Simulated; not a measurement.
Steps from a short run of molecular dynamics on a 2×2×2 supercell (16 atoms) of CdS (rocksalt), relaxed with r2SCAN; forces from PBEsol in a plane-wave code, 2×2×2 mesh, Fermi-Dirac smearing of 0.069 eV, a Langevin thermostat at fixed volume, set at 800 K. Classical nuclei, no spin polarisation; a few dozen steps show the first response, not equilibrium. The structure comes from a prototype and may be hypothetical.

Cell vectors in Å:
```
0.0000 5.4536 5.4536
5.4536 0.0000 5.4536
5.4536 5.4536 0.0000
```

Task: At 24 fs the positions in Å are
```
Cd   0.022  -0.016  -0.019
S    2.640   2.739   2.757
Cd   2.686   2.696  -0.071
S    5.359   5.463   2.891
Cd   2.721  -0.042   2.748
S    5.566   2.647   5.417
Cd   5.597   2.760   2.707
S    8.144   5.527   5.474
Cd  -0.031   2.666   2.736
S    2.570   5.468   5.393
Cd   2.755   5.511   2.757
S    5.323   8.163   5.389
Cd   2.686   2.768   5.481
S    5.616   5.525   8.255
Cd   5.423   5.469   5.422
S    8.167   8.192   8.137
```
What are the forces, and how far does the free energy (smearing included) lie above that of step 0, with the atoms on their sites?

Result: 20.3 meV an atom; forces in eV/Å:
```
Cd  -0.555  -0.026   0.051
S    0.142  -0.470   0.150
Cd   0.161   0.248   0.503
S    0.049  -0.392  -0.449
Cd   0.155   0.499   0.038
S   -0.286   0.366   0.266
Cd  -0.779  -0.142  -0.007
S    0.318   0.040  -0.218
Cd   0.389   0.308  -0.213
S    0.571  -0.443   0.784
Cd  -0.064  -0.489  -0.296
S   -0.232   0.188   0.351
Cd   0.104  -0.146  -0.470
S   -0.567   0.007  -0.813
Cd   0.115  -0.153   0.642
S    0.479   0.605  -0.319
```

Task: At 33 fs the positions in Å are
```
Cd   0.026  -0.017  -0.002
S    2.645   2.729   2.765
Cd   2.688   2.689  -0.083
S    5.323   5.472   2.926
Cd   2.708  -0.039   2.757
S    5.614   2.638   5.441
Cd   5.619   2.762   2.690
S    8.128   5.569   5.447
Cd  -0.050   2.635   2.733
S    2.535   5.471   5.385
Cd   2.735   5.530   2.763
S    5.294   8.134   5.353
Cd   2.656   2.786   5.477
S    5.659   5.557   8.258
Cd   5.413   5.480   5.416
S    8.164   8.251   8.142
```
What are the forces, and how far does the free energy (smearing included) lie above that of step 0, with the atoms on their sites?

Result: 30.3 meV an atom; forces in eV/Å:
```
Cd  -0.753  -0.013  -0.024
S    0.206  -0.449   0.103
Cd   0.199   0.297   0.596
S   -0.003  -0.554  -0.731
Cd   0.182   0.650   0.015
S   -0.520   0.465   0.304
Cd  -0.954  -0.142   0.081
S    0.436   0.007  -0.069
Cd   0.525   0.420  -0.330
S    0.757  -0.553   0.905
Cd   0.082  -0.540  -0.385
S   -0.199   0.374   0.421
Cd   0.175  -0.168  -0.513
S   -0.769  -0.012  -0.836
Cd   0.150  -0.281   0.874
S    0.488   0.500  -0.411
```

The PBEsol dynamics run behind this (16 atoms in its input) took 2.1 min of wall time on 4 threads of Arm Neoverse V1, with a peak memory of 1.3 GiB. Launch command: `dft run input.yaml --threads 4 --pin off --max-ram 3686MiB --backend cpu --events-out ev --progress --plain --runs-dir out`. The host was shared, and the program was a development build.
